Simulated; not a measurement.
Computed with DFT PBE, scalar-relativistic, plane waves, PAW. All cells share a 420 eV cutoff and Γ-centred k meshes spaced about 0.3 Å⁻¹ or finer (0.25 for metals, 2π included). Collinear spin where magnetic atoms keep a moment.

Temperature and zero-point effects are left out.

Two relaxed structures of Cs₃N:

A. (no moments)

```xyz
8
Lattice="11.9635 0.0000 0.0000 -5.9818 10.3607 0.0000 0.0000 0.0000 4.0180" Properties=species:S:1:pos:R:3 pbc="T T T"
Cs    0.0000    4.7372    1.0045
Cs   -1.8792    7.9921    1.0045
Cs    1.8792    7.9921    1.0045
Cs    5.9818    5.6235    3.0135
Cs    7.8610    2.3686    3.0135
Cs    4.1026    2.3686    3.0135
N     0.0000    6.9071    3.0135
N     5.9818    3.4536    1.0045
```

B. (ferromagnetic moments up to 0.8 μB)

```xyz
4
Lattice="-2.5074 2.5074 9.2916 2.5074 -2.5074 9.2916 2.5074 2.5074 -9.2916" Properties=species:S:1:pos:R:3 pbc="T T T"
Cs    0.0000    0.0000    6.7423
Cs    0.0000    0.0000   11.8408
Cs    0.0000    0.0000    0.0000
N     0.0000    0.0000    9.2916
```

Problem. Which form is favoured at zero pressure, and by what margin per atom?

Solution. A is lower, by 46 meV/atom. A has space group P6_3/mmc (No. 194), 62.3 Å³/atom and no gap on its mesh; B has space group I4/mmm (No. 139), 58.4 Å³/atom and no gap. Counting Cs atoms around N (those within 1.25 times the shortest such distance or 1.15 times the sum of covalent radii; a plus sign parts nearer from farther groups), A has N 6 and B has N 2+4. Their magnetic states differ too. The lower one is the more open, so pressure narrows the difference. Even the lower one lies +0.49 eV/atom against the reference forms of the elements (uncorrected), so neither is stable at this level. Both come from trial cells of a structure search, whose lowest cell (P6_3/mcm, 62.4 Å³/atom) lies 54 meV/atom below the lower of the two.

Another magnetic order may lie lower. Trial moments fell under 0.15 μB along the way in P6_3/mmc; another start might hold them. Cells relaxed within their symmetry can be saddle points. Some structure types and database cells were kept out of the candidates from the start, so a known form may be missing.

Wall times, where recorded: PBE single point (2 runs, 8 atoms), 13 s each; PBE cell relaxation (3 runs, 4 to 8 atoms), 32 to 49 s each. They ran on one thread of AMD EPYC 9R45 (Zen 5). Launch command: `dft run input.yaml --threads 1 --pin off --max-ram 2560MiB --backend cpu --events-out ev --progress --plain --runs-dir out`. Each time covers all that its run computed. The hosts were shared with other jobs. The program was a development build.
